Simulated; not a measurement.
**LaN: the band gap up the ladder of functionals**

An exercise on one series of results from a longer session: the logs are not shown, and one member is left open.

Program: an electronic-structure code. PAW datasets, plane waves. Simulation only: spin-unpolarised, and no claim that this is the phase found in nature.

## The structure to begin with

The cell was relaxed beforehand with r2SCAN.

Space group F-43m (No. 216), cubic; a = 5.605 Å in the conventional setting, 22.01 Å³ an atom. Near La stand 4 N at 2.43 Å; near N stand 4 La at 2.43 Å.

The structure in full:

Space group F-43m (No. 216). a = 5.605 Å, b = 5.605 Å, c = 5.605 Å, α = 90.00°, β = 90.00°, γ = 90.00°
```json
{"atom": "La", "site": "4a", "symmetry": "-43m", "x": "0.0000", "y": "0.0000", "z": "0.0000"}
{"atom": "N", "site": "4d", "symmetry": "-43m", "x": "0.2500", "y": "0.2500", "z": "0.7500"}
```

Set-up of the first run:

Contents of input.yaml:

```yaml
crystal:
  lattice:
    - [0.0, 2.8023844611, 2.8023844611]
    - [2.8023844611, 0.0, 2.8023844611]
    - [2.8023844611, 2.8023844611, 0.0]
  atoms:
    - { symbol: La, position: [0.0, 0.0, 0.0] }
    - { symbol: "N", position: [0.25, 0.25, 0.25] }
kpoints:
  mp_grid: { grid: [8, 8, 8] }
  band_path:
    path:
      - [[0.0, 0.0, 0.0], [-0.5, -0.5, -1.127300948251e-33], [-0.375, -0.375, 0.25]]
      - [[-0.375, -1.4793024157e-17, 0.375], [0.0, 0.0, 0.0], [-9.862016104664e-18, -9.862016104664e-18, 0.5], [-0.5, -0.25, 0.25], [-0.5, -0.5, -1.127300948251e-33]]
    npoints: 10
hamiltonian:
  xc: pbe
scf:
  occupations: { method: fermi_dirac, width: 0.02 }
  n_extra_bands: 4
output:
  forces: true
  stress: true
  eigenvalues: true
```

Started as:

```
$ dft run input.yaml --threads 2 --pin off --max-ram 2211MiB --backend cpu --events-out ev --progress --plain --runs-dir out
```

Among the steps run: PBE band path; r2SCAN at the same geometry; HSE06 at the same geometry; Single point with PBE+SOC; PBE0; LDA at the same geometry; DDH-PBE0; Single point with HSE06+SOC; Single point with LC-ωPBE; Hartree-Fock at the same geometry.

One table of the session follows, with a row left open; its other results are not shown here.

| level | gap (eV) |
| --- | --- |
| PBE | 1.17 |
| r2SCAN | ? |
| HSE06 | 2.17 |
| PBE+SOC | 1.09 |
| PBE0 | 2.85 |
| LDA | 1.00 |
| DDH-PBE0 | 2.00 |
| HSE06+SOC | 2.08 |
| LC-ωPBE | 6.92 |
| Hartree-Fock | 8.40 |

Q: Estimate the row for r2SCAN from the others.

As computed: gap (eV): 1.51. In the column «gap (eV)» it lies between PBE (1.17) and DDH-PBE0 (2.00).

Meshes: PBE 8×8×8, r2SCAN 8×8×8, HSE06 6×6×6, PBE+SOC 8×8×8, PBE0 6×6×6, LDA 8×8×8, DDH-PBE0 6×6×6, HSE06+SOC 4×4×4, LC-ωPBE 6×6×6, Hartree-Fock 6×6×6.

The gap runs from 1.00 eV (LDA) to 8.40 eV (Hartree-Fock). Against HSE06, PBE is short by 1.00 eV, at 54 % of it, and r2SCAN 70 %. PBE0 lies 0.68 eV above HSE06, which differs from it by screening the long-range exchange.

Limits of these values: Warnings in the runs' records: stress exchange threshold loose, stress scf threshold loose.

Run times: 10 timed runs behind this (inputs of 2 atoms) took 1.5 s to 2.3 min of wall time each (median 60 s), on 2 threads of Arm Neoverse V1. For example: LDA single point, 1.5 s; PBE band structure, 1.9 s; r2SCAN single point, 3.5 s; LC-wPBE single point, 43 s; PBE0 single point, 76 s; HSE06 single point, 77 s. This isn't a like-for-like benchmark. The hosts were shared, so the times are rough. The program was a development build.
